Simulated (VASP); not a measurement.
Crystal: PtRh.

```
Rh Pt
1.0
     0.00000    2.58333    2.58333
     2.58333    0.00000    2.58333
     2.58333    2.58333    0.00000
Rh Pt
1 1
Direct
  0.50000 0.50000 0.50000
  0.00000 0.00000 0.00000
```

The cell was built by a generator and needn't be a form met in nature.

```yaml
Program: VASP 6.6.1
Task: relaxation of cell and atoms
Functional: AM05
Potentials_or_basis: VASP PAW PBE potentials, release 64 (Rh_pv, Pt)
Cutoff: 600 eV
k_mesh: 9 × 9 × 9
Occupations: fermi-dirac, width 0.05 eV
Spin: no spin polarisation
```

At the start: pressure -8.9 GPa; volume 17.24 Å³/atom.

Problem. How do energy, volume and symmetry change on relaxing?

Solution. Over 4 steps the energy falls by 23.5 meV/atom and the volume is 16.45 Å³/atom (-4.6 %); space group Fm-3m (No. 225, to 0.05 Å).

Step by step:
| step | energy change (eV) | largest force (eV/Å) | pressure (GPa) | volume (Å³) |
| --- | --- | --- | --- | --- |
| 1 | 0.0000 | 0.0000 | -8.90 | 34.48 |
| 2 | 0.1700 | 0.0000 | 25.84 | 29.92 |
| 3 | -0.0469 | 0.0000 | -0.28 | 32.93 |
| 4 | -0.0470 | 0.0000 | -0.06 | 32.89 |

Final structure:
```
CELL_PARAMETERS angstrom
0.00000 2.54309 2.54309
2.54309 0.00000 2.54309
2.54309 2.54309 0.00000
ATOMIC_POSITIONS crystal
Rh 0.50000 0.50000 0.50000
Pt 0.00000 0.00000 0.00000
```

Caveat: the PAW data sets were made with another functional, which shifts forces and pressure a little.

Cost: the AM05 cell relaxation behind this (2 atoms in its input) needed 64 s of wall time on one MPI rank of Intel Xeon 6975P-C (Granite Rapids). Command: `mpirun -np 1 vasp_std > vasp.out`. The host was shared, so the time is rough.
